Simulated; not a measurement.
## Y started on an Al site in wurtzite AlN, 96 atoms, charge 0

All numbers come from an electronic-structure code (PAW, plane waves, no spin–orbit coupling) at the single k point (¼, ¼, ¼) without its symmetry partners. The atoms were relaxed with PBEsol in a fixed cell; other functionals are single points on those atoms unless said otherwise. The valence top and gap of the host come from its small cell on a dense mesh, with the band extrema sought between the mesh points, lined up by the mean potential, PBEsol gap 4.09 eV, HSE06 gap 5.54 eV.

Cell: a = 9.341 Å, b = 10.787 Å, c = 9.967 Å, α = 90.00°, β = 90.00°, γ = 90.00°.

Nearest atoms after relaxation, from the placed atom (for vacancies from the middle of the vacant sites): N at 2.14 Å, N at 2.14 Å, N at 2.15 Å, N at 2.20 Å, N at 2.94 Å, Al at 3.10 Å, Al at 3.11 Å, Al at 3.11 Å.

Chemical potentials μ are those of reference phases of the elements at zero temperature by the same functional (the usual solids, diamond for C, grey Sn, and the molecules H2, N2, O2, F2, Cl2, Br2 and S8).

```csv
functional,E(defect) − E(host) − Σ nμ + q·E_VBM (eV),monopole (eV),alignment (eV),formation energy at E_F = VBM (eV),moment (μB),"wall time, shared host"
PBEsol,1.28,0.00,0.00,1.28,0 (no spin),55 s on 7 threads of Neoverse-V2 (relaxation)
HSE06,1.37,0.00,0.00,1.37,0 (no spin),4.4 min on 7 threads of Neoverse-V2
```

HSE06 one-electron levels near the gap (the ten most localised at most), from the host's valence top:

```
level (eV)  spin  filling  atoms sharing it  element of the atom with most weight
     -0.28  both     2.00              59.4                                spread
     -0.24  both     2.00              43.2                                spread
     -0.18  both     2.00              18.6                                     N
     -0.12  both     2.00              25.8                                     N
      0.02  both     2.00               9.8                                     N
```

All elements are taken at their own reference at once; growth conditions shift these energies, within the limits that competing phases set.

One k point and a cell of this size can leave errors of several tenths of an eV in such numbers.
